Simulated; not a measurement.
These are results of an electronic-structure code, DFT PBE, scalar-relativistic, plane waves, PAW, and for the lanthanide a 4f-in-core norm-conserving potential, not measurements. All cells share a 690 eV cutoff and Γ-centred k meshes spaced at most about 0.3 Å⁻¹ (about 0.25 or finer for metals, 2π included). No spin polarisation.

These are static total energies at zero pressure.

Two forms of Na₃SmF were relaxed alike.

1.

```
Na Sm F
1.0
     3.86953    0.00000    0.00000
     0.00000    3.86953    0.00000
     0.00000    0.00000   10.25286
Na Sm F
3 1 1
Direct
  0.50000 0.50000 0.08964
  0.50000 0.00000 0.74940
  0.00000 0.50000 0.74940
  0.50000 0.50000 0.43327
  0.00000 0.00000 0.85949
```

2.

```
Na Sm F
1.0
     4.64487    0.00000    0.00000
    -2.32243    4.02257    0.00000
     0.00000    0.00000   10.38606
Na Sm F
3 1 1
Direct
  0.66667 0.33333 0.00000
  0.00000 0.00000 0.64504
  0.00000 0.00000 0.35496
  0.00000 0.00000 0.00000
  0.33333 0.66667 0.50000
```

Task: Which is lower in energy, and by how much?

Result: Cell 1 is lower, by 0.68 eV/atom. Cell 1 has space group P4mm (No. 99), 30.7 Å³/atom and no gap on its mesh; cell 2 has space group P-6m2 (No. 187), 38.8 Å³/atom and no gap. Counting Na or Sm atoms around F (for each partner element, those within 1.25 times its shortest distance or 1.15 times the sum of covalent radii, where it is the nearest in units of that sum or under 1.3; the shortest distance is added where it exceeds 1.18 times the sum of covalent radii), cell 1 has F 4 and cell 2 has F 6 from 3.1 Å. The denser one is the lower, and pressure would at first widen the difference. Both come from invented guesses.

Cells relaxed within their symmetry can be saddle points.

The lanthanide is trivalent by construction, without f bands, f moments or other valences.
